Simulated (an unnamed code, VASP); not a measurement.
**Be4Te: VASP beside the unnamed code**

File INCAR:

```
  ALGO = Fast
  EDIFF = 1E-6
  EDIFFG = -0.04
  ENCUT = 600
  GGA = PE
  IBRION = 2
  ISIF = 3
  ISMEAR = 0
  LASPH = T
  LCHARG = F
  LREAL = F
  LWAVE = F
  NELM = 100
  NSW = 90
  PREC = Accurate
  SIGMA = 0.1
```

Contents of KPOINTS:

```
k-points
0
Gamma
  6 6 6
```

Contents of POSCAR:

```
Be4Te
1.0
   -2.5558733900      2.5558733900      2.5558733900
    2.5558733900     -2.5558733900      2.5558733900
    2.5558733900      2.5558733900     -2.5558733900
Be Te
4 1
Direct
    0.5535226300      0.5535226300      0.5535226300
    0.0000000000      0.0000000000      0.4464773700
    0.0000000000      0.4464773700      0.0000000000
    0.4464773700      0.0000000000      0.0000000000
    0.0000000000      0.0000000000      0.0000000000
```

Input for the unnamed code:

```yaml
crystal:
  lattice:
    - [-2.55587339, 2.55587339, 2.55587339]
    - [2.55587339, -2.55587339, 2.55587339]
    - [2.55587339, 2.55587339, -2.55587339]
  atoms:
    - { symbol: Be, position: [0.55352263, 0.55352263, 0.55352263] }
    - { symbol: Be, position: [0.0, 0.0, 0.44647737] }
    - { symbol: Be, position: [0.0, 0.44647737, 0.0] }
    - { symbol: Be, position: [0.44647737, 0.0, 0.0] }
    - { symbol: Te, position: [0.0, 0.0, 0.0] }
basis:
  ecutwfc: 420
kpoints:
  mp_grid: { grid: [6, 6, 6] }
hamiltonian:
  xc: pbe
scf:
  occupations: { method: gaussian, width: 0.1 }
  lower_state_search: "off"
output:
  forces: true
  stress: true
  eigenvalues: true
relax:
  adjacent_minimum: "off"
  f_tol: 0.04
  max_steps: 70
  cell: { stress_tol: 0.4 }
```

Alike in both runs: task relaxation of cell and atoms; functional PBE; k mesh 6 × 6 × 6; occupations gaussian, width 0.1 eV; no spin polarisation.

|  | VASP | unnamed code |
| --- | --- | --- |
| version | VASP 6.6.1 | unnamed code |
| potentials or method | VASP PAW PBE potentials, release 64 (Be, Te) | scalar-relativistic, plane waves, PAW |
| plane-wave cutoff (eV) | 600 | 420 |
| valence electrons in the cell | 14 | 24 |

VASP gave:

```
gap on the k mesh at the Fermi level, each at its own relaxed structure (eV) : none
relaxed volume (Å³/atom)                                                     : 17.06
relaxed cell length with the largest relative difference (Å)                 : 4.803
energy change over the relaxation (meV/atom)                                 : -749
```

Question: Which values does the unnamed code return?

Answer: gap on the k mesh at the Fermi level, each at its own relaxed structure (eV): none; relaxed volume (Å³/atom): 17.06; relaxed cell length with the largest relative difference (Å): 4.803; energy change over the relaxation (meV/atom): -735.

A gap of «none» marks a metal or a gap that the smearing closes. The two sets of potentials don't hold the same shells in valence.

Caveats: the volume moved by over 15 % (VASP). The runs have no spin-orbit coupling, so splittings on Te are missing.

Time and hardware:

|  | VASP | unnamed code |
| --- | --- | --- |
| wall time | not given | 15 s |
| run on | 1 core | 1 thread |
| processor | Intel Xeon 6975P-C (Granite Rapids) | Arm Neoverse V1 |
| launch command | `mpirun -np 1 vasp_std > vasp.out` | `dft run input.yaml --threads 1 --pin off --max-ram 2048MiB --backend cpu --events-out ev --progress --plain --runs-dir out` |

Each run was timed once on a shared host, so it is rough. The unnamed code's time covers its whole relaxation, of 6 steps. The unnamed code was a development build.
